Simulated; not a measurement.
The calculation used DFT PBE, scalar-relativistic, plane waves, PAW. Cutoff 420 eV, Γ-centred meshes of about 0.25 Å⁻¹ or finer for metals and 0.3 Å⁻¹ for insulators (2π included), Gaussian smearing. No spin polarisation.

A search over trial structures of SbSe5 gave this relaxed cell.

```
CELL_PARAMETERS angstrom
3.82624 0.00000 0.00000
-1.91312 3.31362 0.00000
0.00000 0.00000 13.27661
ATOMIC_POSITIONS crystal
Sb 0.00000 0.00000 0.00000
Se 0.33333 0.66667 0.12807
Se 0.66667 0.33333 0.87193
Se 0.33333 0.66667 0.61594
Se 0.00000 0.00000 0.50000
Se 0.66667 0.33333 0.38406
```

Q: Is this structure dynamically stable?

A: As far as tested, yes. The phonons on a 2×2×1 q mesh of the computed 6-atom cell show no imaginary mode. (Phonon run: 12×12×4 k mesh, Gaussian smearing of 0.10 eV.) The optical modes at Γ run from 7 to 246 cm⁻¹. Sb is surrounded by 6 Se at 2.79 Å; Se on a site of symmetry 3m is surrounded by 3 Sb at 2.79 Å; around Se on a second site of symmetry 3m lie 3 Se at 2.69 Å; Se on a site of symmetry -3m is surrounded by 6 Se at 2.69 Å.

Weakly bound directions are ill-defined at this level, which has no dispersion term. These runs have no spin–orbit coupling, which can matter for Sb. An odd number of electrons in the primitive cell allows no gap without spin; a larger cell or a magnetic state could open one. Phonons of metals hang on the k mesh and the smearing.

Wall-clock times, where recorded: PBE cell relaxation (6 atoms), 62 s on one thread; PBE phonon run, 15 min on 3 threads. They ran on AMD EPYC 7R43 (Zen 3). Launch command of the longer: `dft run input.yaml --threads 3 --pin off --max-ram 7680MiB --backend cpu --events-out ev --progress --plain --runs-dir out`. The times give a sense of scale, and aren't a controlled comparison. The hosts were shared, so the times are rough. The program was a development build.
